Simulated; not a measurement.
## BaS, single run

Launch command:

```bash
dft run input.yaml --threads 1 --pin off --max-ram 2560MiB --backend cpu --events-out ev --progress --plain --runs-dir out
```

The input file (plane waves):

```yaml
crystal:
  lattice:
    - [-0.00369065, 3.38195826, 3.39124978]
    - [3.30982689, 0.07097505, 3.31658509]
    - [3.27142859, 3.26889527, 0.10937235]
  atoms:
    - { symbol: Ba, position: [0.98772, 0.011357, 0.991677] }
    - { symbol: S, position: [0.494213, 0.494701, 0.518323] }
kpoints:
  mp_gri: { grid: [5, 5, 5], shift: [0.0, 0.0, 0.0] }
magnetization:
  spin_polarized: false
scf:
  occupations: { method: fermi_dirac }
  max_iter: 50
hamiltonian:
  pseudopotentials: { kind: paw }
  xc: r2scan
basis:
  ecutwfc: 500
output:
  forces: true
  stress: true
  eigenvalues: true
```

Origin of the cell: a known structure type with other elements, at an estimated volume, so it need not be a known compound.

Output:

```
Error: YAML parse error: error: line 10 column 3: unknown field `mp_gri`, expected one of mp_grid, list, band_path, initial_grid, further_shifts
  --> <input>:10:3
   |
 8 |     - { symbol: S, position: [0.494213, 0.494701, 0.518323] }
 9 | kpoints:
10 |   mp_gri: { grid: [5, 5, 5], shift: [0.0, 0.0, 0.0] }
   |   ^ unknown field `mp_gri`, expected one of mp_grid, list, band_path, initial_grid, further_shifts
11 | magnetization:
12 |   spin_polarized: false
   |
```

Problem. What is wrong with this input?

Solution. It holds a misspelt key: `kpoints.mp_grid` typed as mp_gri. The input was rejected before any iteration.

The run behind this (2 atoms in its input) lasted 0.01 s of wall time on one thread of Arm Neoverse V1. The host was shared with other jobs. The program was a development build.
